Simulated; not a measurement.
**Y started on a Pb site next to Y started on a Pb site in rocksalt PbTe, 64 atoms, charge 0**

All numbers come from an electronic-structure code (PAW, plane waves, no spin–orbit coupling) at the single k point (¼, ¼, ¼) without its symmetry partners. The atoms were relaxed with PBEsol in a fixed cell; other functionals are single points on those atoms unless said otherwise. The valence top and gap of the host come from its small cell on a dense mesh, with the band extrema sought between the mesh points, lined up by the mean potential, PBEsol gap 0.64 eV, r²SCAN gap 0.99 eV.

Cell: a = 12.880 Å, b = 12.880 Å, c = 12.880 Å, α = 90.00°, β = 90.00°, γ = 90.00°.

Nearest atoms after relaxation, from the placed atom (for vacancies from the middle of the vacant sites): Te at 3.09 Å, Te at 3.09 Å, Te at 3.10 Å, Te at 3.10 Å, Te at 3.12 Å, Te at 3.12 Å.

Chemical potentials μ are those of reference phases of the elements at zero temperature by the same functional (the usual solids, diamond for C, grey Sn, and the molecules H2, N2, O2, F2, Cl2, Br2 and S8).

```tsv
functional	E(defect) − E(host) − Σ nμ + q·E_VBM (eV)	monopole (eV)	alignment (eV)	formation energy at E_F = VBM (eV)	moment (μB)	wall time, shared host
PBEsol	-3.68	0.00	0.00	-3.68	0 (no spin)	13 s on NVIDIA H100 (relaxation)
```

**Question.** Estimate the formation energy and moment that r²SCAN gives on these atoms.

**Answer.** -3.91 eV at E_F = VBM, moment 0 (no spin).

r²SCAN one-electron levels near the gap (the ten most localised at most), from the host's valence top:

```
level (eV)  spin  filling  atoms sharing it  element of the atom with most weight
     -0.27  both     2.00              36.4                                spread
```

The charge may sit partly in a band of the host, at the cell's one k point and not at the band edge; then the formation energy is too high and the charge correction doesn't apply as it stands.

The runs had no spin polarisation though PBEsol leaves holes or close levels at the Fermi level; a state of higher spin may be lower.

All elements are taken at their own reference at once; growth conditions shift these energies, within the limits that competing phases set.

One k point and a cell of this size can leave errors of several tenths of an eV in such numbers.
